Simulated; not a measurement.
## Structure search for MgCdSeS2

Theory: DFT PBE, scalar-relativistic, plane waves, PAW. Settings: cutoff 420 eV, Γ-centred meshes spaced at most about 0.3 Å⁻¹, and about 0.25 Å⁻¹ or finer for metals (2π included), Gaussian smearing. No spin polarisation.

Formation energies are uncorrected and refer to the elements' standard structures at the same level.

Temperature and zero-point effects are left out. Only the structures computed here compete, so a lower one can exist. Weakly bound directions are ill-defined at this level, which has no dispersion term (P4/nmm, Cmmm), and this can change margins and order among such cells. Kohn–Sham gaps at this level usually fall short of measured ones. The reference forms of S and Se are held partly by dispersion forces, which this level lacks.

Invented guesses were relaxed alike, and ends that match in structure were merged. ΔE counts from the first row. Coordination counts S or Se atoms around Cd and Mg (for each partner element, those within 1.25 times its shortest distance or 1.15 times the sum of covalent radii, where it is the nearest in units of that sum or under 1.3; the shortest distance is added where it is long for a bond). The ends were matched against large subsets of the Crystallography Open Database and the Materials Project, so a missing match doesn't prove that a structure is unreported.

| # | reached from | type and space group | atoms | Å³/atom | coordination | ΔE (meV/atom) | gap on mesh (eV) | in databases |
| --- | --- | --- | --- | --- | --- | --- | --- | --- |
| 1 | PrInS2O type (P4/nmm) | P4/nmm (No. 129) | 10 | 23.6 | Mg 5, Cd 6 | 0 | 0.00 | no match |
| 2 | random cell | Cmmm (No. 65) | 5 | 58.5 | Mg 4, Cd 2 | 660 | 0.13 | no match |
| 3 | random cell | Immm (No. 71) | 5 | 29.3 | Mg 2, Cd 2 | 813 | 0.00 | no match |
| 4 | CsHgBr2Cl type (P4/mmm) | P4/mmm (No. 123) | 5 | 25.6 | Mg 4 from 3.5 Å, Cd 6 | 942 | 0.00 | no match |

The lowest: Space group P4/nmm (No. 129), tetragonal, a = 3.728 Å, c = 16.978 Å. Mg is surrounded by 5 S at 2.59–2.65 Å; Cd has 5 S at 2.64–2.71 Å and 1 S at 2.96 Å; around Se lie 4 Se at 2.64 Å; S on its first site is surrounded by 1 Mg at 2.59 Å, 4 Cd at 2.64 Å and 1 Cd at 2.96 Å; around S on its second site lie 4 Mg at 2.65 Å and 1 Cd at 2.71 Å. Its energy over the elements is −0.66 eV/atom. It lies below the elements, which doesn't yet make it stable against other compounds or structures. An observed structure of this formula, if there is one, may be missing.

```
Mg Cd Se S
1.0
     3.72823    0.00000    0.00000
     0.00000    3.72823    0.00000
     0.00000    0.00000   16.97782
Mg Cd Se S
2 2 2 4
Direct
  0.50000 0.00000 0.26494
  0.00000 0.50000 0.73506
  0.50000 0.00000 0.59132
  0.00000 0.50000 0.40868
  0.00000 0.00000 0.00000
  0.50000 0.50000 0.00000
  0.50000 0.00000 0.41722
  0.00000 0.50000 0.58278
  0.50000 0.00000 0.75082
  0.00000 0.50000 0.24918
```

The second: Space group Cmmm (No. 65), orthorhombic, a = 9.674 Å, b = 13.159 Å, c = 4.593 Å. Around Mg lie 4 S at 2.56 Å; Cd is surrounded by 2 Se at 2.30 Å; Se has 2 Cd at 2.30 Å; S has 1 S at 2.25 Å and 2 Mg at 2.56 Å. Counting S or Se atoms around Cd and Mg, the first has Mg 5, Cd 6 and the second has Mg 4, Cd 2. The first holds Se–Se nets (shortest 2.64 Å); the second holds S–S pairs (shortest 2.25 Å). Cells relaxed within their symmetry can be saddle points. Some candidate types were left out of the draw beforehand, so a known form may be missing.
